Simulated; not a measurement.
Ribbons are cut from the relaxed SiC monolayer (P-6m2, bond 1.79 Å, gap on the mesh 2.54 eV); N counts dimer lines (armchair) or zigzag chains, and the edge energy is per length, the mean of both edges over the sheet. Caps count from half an H2 molecule.

These are results of DFT PBE, scalar-relativistic, plane waves, PAW, not measurements.

Cutoff 420 eV; k points 1×1×17 on the computed 12-atom cell (Γ-centred); Gaussian smearing, width 0.05 eV; collinear spin from starting moments 1 0 0 0 -1 1 0 0 0 -1 0 0 μB.

Start (zigzag, N = 5 with H caps, edge spins started opposed):

```
Si C H
1.0
    23.20000    0.00000    0.00000
     0.00000    9.30000    0.00000
     0.00000    0.00000    3.09660
Si C H
5 5 2
Direct
  0.27946 0.50000 0.00000
  0.39505 0.50000 0.50000
  0.51064 0.50000 0.00000
  0.62624 0.50000 0.50000
  0.74183 0.50000 0.00000
  0.24093 0.50000 0.50000
  0.35652 0.50000 0.00000
  0.47211 0.50000 0.50000
  0.58771 0.50000 0.00000
  0.70330 0.50000 0.50000
  0.80605 0.50000 0.00000
  0.19395 0.50000 0.50000
```

Problem. Relax it.

Solution. The free energy falls by 5 meV/atom.

```
edge energy (eV/Å)               : 0.150
period (Å)                       : 3.110
gap on the mesh (eV)             : 0.04
size of the moment (μB per cell) : 0.00
```

Relaxed structure:
```yaml
crystal:
  lattice:
    - [23.20000, 0.00000, 0.00000]
    - [0.00000, 9.30000, 0.00000]
    - [0.00000, 0.00000, 3.10979]
  atoms:
    - { symbol: Si, position: [0.27906, 0.50000, 0.00000] }
    - { symbol: Si, position: [0.39457, 0.50000, 0.50000] }
    - { symbol: Si, position: [0.51001, 0.50000, 0.00000] }
    - { symbol: Si, position: [0.62542, 0.50000, 0.50000] }
    - { symbol: Si, position: [0.74025, 0.50000, 0.00000] }
    - { symbol: C, position: [0.24261, 0.50000, 0.50000] }
    - { symbol: C, position: [0.35726, 0.50000, 0.00000] }
    - { symbol: C, position: [0.47271, 0.50000, 0.50000] }
    - { symbol: C, position: [0.58817, 0.50000, 0.00000] }
    - { symbol: C, position: [0.70373, 0.50000, 0.50000] }
    - { symbol: H, position: [0.80448, 0.50000, 0.00000] }
    - { symbol: H, position: [0.19551, 0.50000, 0.50000] }
```

An odd mesh misses points on the zone edge, so a gap read on it can be too wide.

Gaps under about 0.2 eV rest on few k points and may close between them.

It took 55 s on 4 threads of AMD EPYC 9R45 96-Core Processor (Zen 5), on a shared host, peak memory 1.3 GiB.